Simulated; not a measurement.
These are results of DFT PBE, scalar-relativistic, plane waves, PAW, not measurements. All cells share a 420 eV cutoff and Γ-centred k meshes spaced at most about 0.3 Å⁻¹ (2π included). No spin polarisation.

These are static total energies at zero pressure.

Question: Order these relaxed structures of Sc2NF3 by energy, lowest first, with the energy over the lowest of them.
1.

```xyz
6
Lattice="3.6533 0.0000 0.0000 0.0000 3.6533 0.0000 0.0000 0.0000 5.2319" Properties=species:S:1:pos:R:3 pbc="T T T"
Sc    0.0000    1.8267    1.4963
Sc    1.8267    0.0000    3.7356
N     0.0000    0.0000    2.6160
F     1.8267    1.8267    0.0000
F     0.0000    0.0000    0.0000
F     1.8267    1.8267    2.6160
```

2.

```xyz
6
Lattice="-1.9134 2.0370 5.7970 1.9134 -2.0370 5.7970 1.9134 2.0370 -5.7970" Properties=species:S:1:pos:R:3 pbc="T T T"
Sc    1.9134    0.0000    3.1197
Sc    0.0000    0.0000    0.3039
N     0.0000    0.0000    2.2462
F     0.0000    0.0000    9.4356
F     1.9134    0.0000    5.3538
F     0.0000    2.0370    5.6274
```

3.

```xyz
6
Lattice="3.2882 0.0000 0.0000 0.0000 3.5561 3.4792 0.0000 -3.5561 3.4792" Properties=species:S:1:pos:R:3 pbc="T T T"
Sc    1.6441    0.0000    3.6689
Sc    0.0000    0.0000    6.7576
N     0.0000    0.0000    4.8427
F     0.0000    0.0000    2.0642
F     1.6441   -2.2018    3.5105
F     1.6441    2.2018    3.5105
```

Answer: 3 (0 meV/atom), 2 (37 meV/atom), 1 (69 meV/atom). Forms: cell 3 Amm2; cell 2 Imm2; cell 1 P-4m2. Counting F or N atoms around Sc (for each partner element, those within 1.25 times its shortest distance or 1.15 times the sum of covalent radii, where it is the nearest in units of that sum or under 1.3; a plus sign parts groups by distance over the sum of covalent radii; a slash parts the counts of unlike sites): cell 3 has Sc 1+5/2+4; cell 2 has Sc 5/5+1; cell 1 has Sc 8. All come from invented guesses. The lowest form computed isn't among them: it has space group P2_1 (No. 4), 13.8 Å³/atom and lies 46 meV/atom below the best shown.

Cells relaxed within their symmetry can be saddle points. Some structure types and database cells were kept out of the candidates from the start, so a known form may be missing.
